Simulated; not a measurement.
# RuF3: a short molecular-dynamics run

Aim: set RuF3 (a randomly packed cell, 8 atoms, not relaxed) in motion for 20 steps of 0.5 fs under a Langevin thermostat at 600 K, and see how temperature, energy and positions respond.

Program: an electronic-structure code. Level of theory: DFT PBE, plane waves, PAW, scalar-relativistic, no spin polarisation. These are calculated values, not measurements.

**1. The structure to begin with**

The cell holds 8 atoms (F6Ru2): a = 4.594 Å, b = 5.134 Å, c = 4.528 Å, α = 81.58°, β = 89.41°, γ = 76.13°.

As a file:

```xyz
8
Lattice="4.5089 0.8014 0.3678 0.2935 5.0763 0.7089 -0.3314 0.0590 4.5153" Properties=species:S:1:pos:R:3 pbc="T T T"
Ru    1.2230    0.6484    4.5608
Ru    2.6429    3.7208    3.1088
F     3.0314    1.0476    2.8300
F     4.1878    3.4663    5.1180
F     0.5581    2.3955    2.8872
F     2.8294    2.6023    0.8658
F     4.2593    2.1340    1.9700
F     0.1990    4.1690    3.7415
```

**2. Dynamics**

input.yaml

```yaml
crystal:
  lattice:
    - [4.508921, 0.801429, 0.367838]
    - [0.293516, 5.076311, 0.708899]
    - [-0.331415, 0.05905, 4.515333]
  atoms:
    - { symbol: Ru, position: [0.338628, 0.062952, 0.972609] }
    - { symbol: Ru, position: [0.584635, 0.634375, 0.541279] }
    - { symbol: F, position: [0.707385, 0.088231, 0.55528] }
    - { symbol: F, position: [0.966531, 0.518921, 0.973264] }
    - { symbol: F, position: [0.135948, 0.443945, 0.55864] }
    - { symbol: F, position: [0.606088, 0.416049, 0.077052] }
    - { symbol: F, position: [0.950584, 0.26662, 0.316988] }
    - { symbol: F, position: [0.04299, 0.806356, 0.698523] }
kpoints:
  mp_grid: { grid: [3, 3, 3] }
magnetization:
  spin_polarized: false
scf:
  occupations: { method: fermi_dirac, width: 0.1 }
hamiltonian:
  pseudopotentials: { kind: paw }
  xc: pbe
basis:
  ecutwfc: 420
md:
  timestep: 0.5
  n_steps: 20
  ensemble: nvt_langevin
  temperature: 600.0
  initial_velocities: maxwell_boltzmann
  seed: 463611
```

Run with:

```
$ dft run input.yaml --threads 2 --pin off --max-ram 2560MiB --backend cpu --events-out ev --progress --plain --runs-dir out
```

Output:

```text
Warning: md: disabling space-group detection — thermal motion breaks the input geometry's symmetry, so no spatial operation reduces the k-mesh or symmetrises the density; time reversal is kept, so that k and −k are solved as one point where they differ and the mesh holds both, and exact exchange and, on two spinor components, a DFT+U term hold to it where the run has them: on two components no moment then forms, and a state that bears one, which a typed moment (crystal.atoms[].spin; refused beside efield: under a hybrid functional) reaches, can lie lower, under hf by electronvolts; crystal.symmetry.detect: false (a key that needs symmetry detection or time reversal refuses this as the deck is read) with time_reversal: false beside it drops time reversal too
Warning: RAYON_NUM_THREADS=2 ignored (pool sized by the plan → 2); use --threads N
Engine: dft, aarch64-unknown-linux-gnu
Pseudopotentials: kind: paw
Pseudopotential: Ru, paw, valence charge 16, recommended cutoff 420 eV (normal), Ru.paw
Pseudopotential: F, paw, valence charge 7, recommended cutoff 420 eV (normal), F.paw
Functional definition: PBE
  parameter kappa = 0.804
  parameter beta = 0.06672455060314922
  exchange = pbe_x(kappa = kappa, mu = beta*pi^2/3)
  correlation = pbe_c(beta = beta)
Crystal: 8 atoms, lattice volume = 102.536 Å³
Basis set: ecut = 420 eV, 2009 PW (Γ), exchange–correlation on 64×72×64 points (8 copies of the dense FFT grid, shifted against one another)
Bands: 45, of which v1, the nominal top of the filled ones, is band 37 counted from 1 (36 counted from 0)
Symmetry: 1 space group operations
k-points: 14 of 27 (time reversal used)
Non-local potential: Ru, projectors of the file, l = 0: 3, l = 1: 2, l = 2: 2, l = 3: 1
Non-local potential: F, projectors of the file, l = 0: 2, l = 1: 2, l = 2: 1
PAW form: soft (Blöchl's): semilocal exchange-correlation on the pseudo side does not see the compensation charge
PAW one-centre angular grid: Ru, 590 points (default); XC on 64 Gauss nodes
PAW one-centre angular grid: F, 110 points (default); XC on 64 Gauss nodes
Initial density: superposition of atomic densities (neutral atoms: chi_scale 0, normalization atom), corrected by the library's trained network
Initial wavefunctions: pseudopotential atomic-orbital guess
Functional: x = pbe(κ = 0.804, μ = 0.2195149727645171), c = pbe(β = 0.06672455060314922)
SCF iter   1: F=—  HF=-16585.258037 eV  |F-HF|=—  |Δ(HF+E_count)|=         —  Δρ=1.99e-2  dr2=4.82e-1  ethr=1.77e-3  ⟨swp⟩=5.8  Hψ=1966  notcnv=0
preconditioner: auto → LDOS  [metal: Δε(μ)=0.014 eV  Ē_g=9.278 eV  σ=0.100 eV  W_gap=0.03  n_scr=26 (ndim 8)  ℏωp=27.9 eV  f_vac=0.078  D(μ)=16.56/eV (n_scr^D=270)  β→1.0]
SCF iter   2: F=—  HF=-16585.244664 eV  |F-HF|=—  |Δ(HF+E_count)|=   1.34e-2  Δρ=1.02e-2  dr2=4.35e-2  ethr=6.52e-4  ⟨swp⟩=2.0  Hψ=784  notcnv=0
SCF iter   3: F=—  HF=-16585.247998 eV  |F-HF|=—  |Δ(HF+E_count)|=   3.33e-3  Δρ=8.75e-3  dr2=3.91e-2  ethr=5.88e-5  ⟨swp⟩=2.0  Hψ=1189  notcnv=0
SCF iter   4: F=—  HF=-16585.242987 eV  |F-HF|=—  |Δ(HF+E_count)|=   5.01e-3  Δρ=2.33e-3  dr2=4.44e-3  ethr=5.28e-5  ⟨swp⟩=1.0  Hψ=630  notcnv=0
SCF iter   5: F=—  HF=-16585.242998 eV  |F-HF|=—  |Δ(HF+E_count)|=   1.03e-5  Δρ=9.86e-4  dr2=6.71e-4  ethr=6.01e-6  ⟨swp⟩=1.0  Hψ=630  notcnv=0
SCF iter   6: F=—  HF=-16585.242993 eV  |F-HF|=—  |Δ(HF+E_count)|=   5.15e-6  Δρ=4.21e-4  dr2=1.48e-4  ethr=9.06e-7  ⟨swp⟩=1.0  Hψ=630  notcnv=0
SCF iter   7: F=—  HF=-16585.242995 eV  |F-HF|=—  |Δ(HF+E_count)|=   2.24e-6  Δρ=1.82e-4  dr2=3.31e-5  ethr=2.00e-7  ⟨swp⟩=1.0  Hψ=630  notcnv=0
SCF iter   8: F=—  HF=-16585.242971 eV  |F-HF|=—  |Δ(HF+E_count)|=   2.40e-5  Δρ=1.23e-4  dr2=1.33e-5  ethr=4.47e-8  ⟨swp⟩=1.0  Hψ=630  notcnv=0
SCF iter   9: F=—  HF=-16585.242973 eV  |F-HF|=—  |Δ(HF+E_count)|=   1.96e-6  Δρ=6.10e-5  dr2=3.41e-6  ethr=1.80e-8  ⟨swp⟩=1.0  Hψ=630  notcnv=0
SCF iter  10: F=—  HF=-16585.242975 eV  |F-HF|=—  |Δ(HF+E_count)|=   1.85e-6  Δρ=3.55e-5  dr2=1.04e-6  ethr=4.61e-9  ⟨swp⟩=1.0  Hψ=630  notcnv=0
SCF iter  11: F=—  HF=-16585.242975 eV  |F-HF|=—  |Δ(HF+E_count)|=   4.12e-8  Δρ=2.28e-5  dr2=4.13e-7  ethr=1.41e-9  ⟨swp⟩=1.0  Hψ=630  notcnv=0
SCF iter  12: F=—  HF=-16585.242975 eV  |F-HF|=—  |Δ(HF+E_count)|=   1.27e-8  Δρ=1.28e-5  dr2=1.52e-7  ethr=5.58e-10  ⟨swp⟩=1.0  Hψ=630  notcnv=0
SCF iter  13: F=—  HF=-16585.242975 eV  |F-HF|=—  |Δ(HF+E_count)|=   1.67e-9  Δρ=7.84e-6  dr2=4.83e-8  ethr=2.05e-10  ⟨swp⟩=1.0  Hψ=630  notcnv=0
SCF iter  14: F=—  HF=-16585.242975 eV  |F-HF|=—  |Δ(HF+E_count)|=   2.19e-9  Δρ=3.38e-6  dr2=8.72e-9  ethr=6.53e-11  ⟨swp⟩=1.0  Hψ=630  notcnv=0
SCF iter  15: F=-16585.242975 eV  HF=-16585.242975 eV  |F-HF|=1.61e-9  |Δ(HF+E_count)|=  3.64e-10  Δρ=1.75e-6  dr2=2.37e-9  ethr=1.08e-11  ⟨swp⟩=3.1  Hψ=1778  notcnv=0
SCF 1 converged in 15 iterations: F = -16585.242975 eV  dr2 = 2.37e-9
md step     0: t =     0.00 fs  T =   525.0 K  F+E_penalty+E_count = -16585.24297456 eV  E_kin = 0.542892 eV  (15 SCF iters)
[... 17 lines left out ...]
md step     1: t =     0.50 fs  T =   544.6 K  F+E_penalty+E_count = -16585.25098349 eV  E_kin = 0.563164 eV  (12 SCF iters)
[... 15 lines left out ...]
md step     2: t =     1.00 fs  T =   561.1 K  F+E_penalty+E_count = -16585.27306313 eV  E_kin = 0.580184 eV  (12 SCF iters)
[... 1 line left out ...]
md step     3: t =     1.50 fs  T =   536.8 K  F+E_penalty+E_count = -16585.30581859 eV  E_kin = 0.555053 eV  (12 SCF iters)
md step     4: t =     2.00 fs  T =   576.5 K  F+E_penalty+E_count = -16585.34981771 eV  E_kin = 0.596130 eV  (12 SCF iters)
md step     5: t =     2.50 fs  T =   650.4 K  F+E_penalty+E_count = -16585.40321381 eV  E_kin = 0.672542 eV  (7 SCF iters)
md step     6: t =     3.00 fs  T =   702.2 K  F+E_penalty+E_count = -16585.46732875 eV  E_kin = 0.726158 eV  (8 SCF iters)
md step     7: t =     3.50 fs  T =   721.3 K  F+E_penalty+E_count = -16585.54286146 eV  E_kin = 0.745843 eV  (9 SCF iters)
md step     8: t =     4.00 fs  T =   812.5 K  F+E_penalty+E_count = -16585.62817607 eV  E_kin = 0.840194 eV  (7 SCF iters)
md step     9: t =     4.50 fs  T =   922.3 K  F+E_penalty+E_count = -16585.72333406 eV  E_kin = 0.953725 eV  (7 SCF iters)
md step    10: t =     5.00 fs  T =  1062.4 K  F+E_penalty+E_count = -16585.82819370 eV  E_kin = 1.098632 eV  (13 SCF iters)
md step    11: t =     5.50 fs  T =  1150.6 K  F+E_penalty+E_count = -16585.94276614 eV  E_kin = 1.189862 eV  (9 SCF iters)
md step    12: t =     6.00 fs  T =  1292.8 K  F+E_penalty+E_count = -16586.06753912 eV  E_kin = 1.336906 eV  (7 SCF iters)
md step    13: t =     6.50 fs  T =  1461.9 K  F+E_penalty+E_count = -16586.20290691 eV  E_kin = 1.511678 eV  (8 SCF iters)
md step    14: t =     7.00 fs  T =  1610.4 K  F+E_penalty+E_count = -16586.34687245 eV  E_kin = 1.665326 eV  (8 SCF iters)
md step    15: t =     7.50 fs  T =  1739.6 K  F+E_penalty+E_count = -16586.49840531 eV  E_kin = 1.798860 eV  (9 SCF iters)
md step    16: t =     8.00 fs  T =  1914.7 K  F+E_penalty+E_count = -16586.65731361 eV  E_kin = 1.980003 eV  (9 SCF iters)
md step    17: t =     8.50 fs  T =  2137.0 K  F+E_penalty+E_count = -16586.82393901 eV  E_kin = 2.209779 eV  (6 SCF iters)
md step    18: t =     9.00 fs  T =  2265.8 K  F+E_penalty+E_count = -16586.99706873 eV  E_kin = 2.343041 eV  (8 SCF iters)
md step    19: t =     9.50 fs  T =  2442.0 K  F+E_penalty+E_count = -16587.17589629 eV  E_kin = 2.525223 eV  (7 SCF iters)
[... 17 lines left out ...]
md step    20: t =    10.00 fs  T =  2613.6 K  F+E_penalty+E_count = -16587.36093743 eV  E_kin = 2.702723 eV  (13 SCF iters)
SCF converged after 13 iterations
Free energy (F): -16587.360937 eV
Harris-Foulkes:  -16587.360937 eV  (|F-HF|=1.46e-9)
Internal energy: -16586.843514 eV  (E = F + TS)
E sigma→0 (E₀):  -16587.102226 eV
Entropy (-TS):   -0.517424 eV (-64.678 meV/atom)
Fermi energy:    6.613719 eV
--- Per-component energies (eV) ---
  E_band       = -709.420504
  E_kinetic    = 2238.991240
  E_local      = -7074.382243  (includes V_loc(G=0)·N_el)
  E_nonlocal   = 1140.308142
  E_hartree    = 2444.949220
  E_xc         = -841.688961
  E_vxc        = -1067.466828  (∫ρ·V_xc dr)
  E_paw        = -8122.203558  (= ΣΔE_a)
  E_vpaw       = -836.780675  (= ΣTr[D̂ρ^β])
  E_aug_tail   = 0.011752  (compensation charges beyond the density's cutoff)
  E_ewald      = -6372.829106
  E_smearing   = -0.517424  (= −TS)
  E_closure    = -0.000000  (closes the sum)
  Σ components = -16587.360937   (vs F -16587.360937, Δ=0.00e0)
--- Forces (eV/Å), atoms counted from 1 ---
  atom   1  Ru    -0.14163248     0.98065462    -0.38971409
  atom   2  Ru    -1.50096766     0.79882318     0.14146178
  atom   3  F     -4.07877927    -0.87972993     0.97889085
  atom   4  F      0.31916857     0.17090990     0.39647203
  atom   5  F      2.79708903     0.90362459     1.29581790
  atom   6  F     -2.81996272    -0.87343494    -1.08751611
  atom   7  F      0.88776938    -3.44968781    -2.33128700
  atom   8  F      4.53730647     2.34883022     0.99587821
  max |Σ_I F_I| component: 1.02e-5 eV/Å
--- MD trajectory: 20 steps, t = 0.0 → 10.0 fs ---
  final state: T = 2613.6 K   F+E_penalty+E_count = -16587.36093743 eV   E_kin = 2.702723 eV
```

Run time: 1.9 min. Hardware: 2 threads of Arm Neoverse N1, shared host; peak memory 0.44 GiB.

**3. The trajectory**

The trajectory, every 2 steps (energies from step 0); msd is the mean square displacement from the start, the centre of mass held:

| time (fs) | T (K) | potential energy change (meV/atom) | msd F (Å²) | msd Ru (Å²) |
| --- | --- | --- | --- | --- |
| 0.0 | 525 | 0.0 | 0.000 | 0.000 |
| 1.0 | 561 | -3.8 | 0.000 | 0.000 |
| 2.0 | 576 | -13.4 | 0.000 | 0.000 |
| 3.0 | 702 | -28.0 | 0.001 | 0.000 |
| 4.0 | 813 | -48.2 | 0.001 | 0.000 |
| 5.0 | 1062 | -73.2 | 0.002 | 0.000 |
| 6.0 | 1293 | -103.1 | 0.003 | 0.000 |
| 7.0 | 1610 | -138.0 | 0.005 | 0.001 |
| 8.0 | 1915 | -176.8 | 0.008 | 0.001 |
| 9.0 | 2266 | -219.3 | 0.011 | 0.001 |
| 10.0 | 2614 | -264.7 | 0.015 | 0.001 |

time (fs), T (K) and a bar:
```
      0.0        525 
      0.5        545 
      1.0        561 #
      1.5        537 
      2.0        576 #
      2.5        650 ##
      3.0        702 ###
      3.5        721 ###
      4.0        813 ####
      4.5        922 ######
      5.0       1062 ########
      5.5       1151 #########
      6.0       1293 ###########
      6.5       1462 #############
      7.0       1610 ################
      7.5       1740 #################
      8.0       1915 ####################
      8.5       2137 #######################
      9.0       2266 #########################
      9.5       2442 ############################
     10.0       2614 ##############################
```

**4. Positions and forces**

Extended XYZ, with forces in eV/Å:

```xyz
8
Lattice="4.509 0.801 0.368 0.294 5.076 0.709 -0.331 0.059 4.515" Properties=species:S:1:pos:R:3:forces:R:3 pbc="T T T" time_fs=1.0 T=561 dE=-0.0301
Ru    1.225    0.647    4.560    0.076    0.801   -0.386
Ru    2.639    3.722    3.109   -1.037    0.477    0.209
F     3.030    1.038    2.828   -5.078   -0.299    1.125
F     4.193    3.470    5.121    1.578    0.815    0.662
F     0.555    2.391    2.881    2.980   -0.334   -0.051
F     2.828    2.609    0.866   -5.638   -1.041   -2.214
F     4.269    2.137    1.978    2.968   -2.566   -0.791
F     0.199    4.166    3.742    4.151    2.147    1.446
8
Lattice="4.509 0.801 0.368 0.294 5.076 0.709 -0.331 0.059 4.515" Properties=species:S:1:pos:R:3:forces:R:3 pbc="T T T" time_fs=2.5 T=650 dE=-0.1602
Ru    1.228    0.645    4.559    0.071    0.793   -0.361
Ru    2.633    3.725    3.110   -1.091    0.526    0.186
F     3.024    1.024    2.826   -5.052   -0.308    1.029
F     4.202    3.476    5.127    1.499    0.728    0.636
F     0.552    2.384    2.872    3.007   -0.108    0.190
F     2.818    2.618    0.866   -5.273   -1.033   -2.033
F     4.283    2.139    1.991    2.602   -2.701   -1.055
F     0.202    4.164    3.743    4.237    2.104    1.407
8
Lattice="4.509 0.801 0.368 0.294 5.076 0.709 -0.331 0.059 4.515" Properties=species:S:1:pos:R:3:forces:R:3 pbc="T T T" time_fs=4.0 T=813 dE=-0.3852
Ru    1.231    0.643    4.558    0.056    0.800   -0.349
Ru    2.628    3.728    3.110   -1.151    0.578    0.163
F     3.013    1.009    2.825   -4.978   -0.348    0.946
F     4.210    3.483    5.132    1.354    0.629    0.611
F     0.553    2.376    2.866    3.013    0.098    0.418
F     2.802    2.625    0.865   -4.848   -1.013   -1.836
F     4.299    2.141    2.002    2.221   -2.843   -1.316
F     0.211    4.165    3.746    4.333    2.099    1.361
8
Lattice="4.509 0.801 0.368 0.294 5.076 0.709 -0.331 0.059 4.515" Properties=species:S:1:pos:R:3:forces:R:3 pbc="T T T" time_fs=5.0 T=1062 dE=-0.5852
Ru    1.234    0.643    4.556    0.038    0.815   -0.346
Ru    2.624    3.729    3.111   -1.196    0.613    0.150
F     3.002    0.998    2.825   -4.900   -0.393    0.909
F     4.216    3.488    5.134    1.218    0.549    0.596
F     0.555    2.370    2.862    3.006    0.227    0.560
F     2.788    2.631    0.865   -4.537   -0.991   -1.696
F     4.310    2.140    2.008    1.973   -2.942   -1.492
F     0.219    4.168    3.748    4.398    2.122    1.318
8
Lattice="4.509 0.801 0.368 0.294 5.076 0.709 -0.331 0.059 4.515" Properties=species:S:1:pos:R:3:forces:R:3 pbc="T T T" time_fs=6.0 T=1293 dE=-0.8246
Ru    1.237    0.642    4.556    0.014    0.836   -0.347
Ru    2.620    3.731    3.112   -1.248    0.644    0.135
F     2.988    0.989    2.825   -4.791   -0.460    0.895
F     4.223    3.493    5.135    1.058    0.463    0.573
F     0.559    2.363    2.858    2.990    0.359    0.706
F     2.772    2.636    0.866   -4.213   -0.958   -1.559
F     4.323    2.138    2.013    1.740   -3.043   -1.666
F     0.230    4.171    3.751    4.450    2.159    1.264
8
Lattice="4.509 0.801 0.368 0.294 5.076 0.709 -0.331 0.059 4.515" Properties=species:S:1:pos:R:3:forces:R:3 pbc="T T T" time_fs=7.5 T=1740 dE=-1.2554
Ru    1.241    0.640    4.555   -0.029    0.880   -0.362
Ru    2.613    3.732    3.114   -1.336    0.697    0.127
F     2.961    0.975    2.827   -4.580   -0.593    0.903
F     4.232    3.502    5.139    0.791    0.340    0.516
F     0.566    2.353    2.851    2.939    0.570    0.937
F     2.741    2.642    0.866   -3.696   -0.918   -1.371
F     4.341    2.134    2.020    1.391   -3.194   -1.923
F     0.250    4.180    3.755    4.521    2.218    1.172
8
Lattice="4.509 0.801 0.368 0.294 5.076 0.709 -0.331 0.059 4.515" Properties=species:S:1:pos:R:3:forces:R:3 pbc="T T T" time_fs=9.0 T=2266 dE=-1.7541
Ru    1.246    0.639    4.553   -0.091    0.935   -0.381
Ru    2.607    3.734    3.116   -1.429    0.756    0.132
F     2.930    0.960    2.830   -4.304   -0.756    0.941
F     4.244    3.512    5.144    0.512    0.233    0.449
F     0.575    2.341    2.844    2.855    0.776    1.163
F     2.706    2.650    0.862   -3.167   -0.884   -1.193
F     4.362    2.124    2.023    1.075   -3.352   -2.180
F     0.276    4.191    3.761    4.549    2.292    1.069
8
Lattice="4.509 0.801 0.368 0.294 5.076 0.709 -0.331 0.059 4.515" Properties=species:S:1:pos:R:3:forces:R:3 pbc="T T T" time_fs=10.0 T=2614 dE=-2.1180
Ru    1.249    0.639    4.552   -0.142    0.981   -0.390
Ru    2.601    3.735    3.118   -1.501    0.799    0.141
F     2.907    0.950    2.832   -4.079   -0.880    0.979
F     4.252    3.518    5.147    0.319    0.171    0.396
F     0.583    2.334    2.840    2.797    0.904    1.296
F     2.681    2.654    0.858   -2.820   -0.873   -1.088
F     4.376    2.116    2.025    0.888   -3.450   -2.331
F     0.296    4.200    3.765    4.537    2.349    0.996
```

**5. Summary of results**

| quantity | value |
| --- | --- |
| length | 20 steps of 0.5 fs |
| temperature, first and last step | 525 and 2614 K |
| temperature, second half | mean 1790 K, from 1062 to 2614 K |
| potential energy, second half | -162 meV/atom from the start |
| mean square displacement, second half | F 0.007, Ru 0.001 Å² |

**Reading.** Against a set 600 K the second half averages 1790 K, going from 1062 to 2614 K over that half; the potential energy of that half lies 162 meV/atom under the start, so the atoms have moved to lower-lying arrangements, and the energy set free heats the cell. Over the second half F atoms stand 0.1 Å (root mean square) from where they began, and the farthest move is 0.2 Å. 10 fs on 8 atoms is far too short and small for converged averages. The k-mesh is coarse.
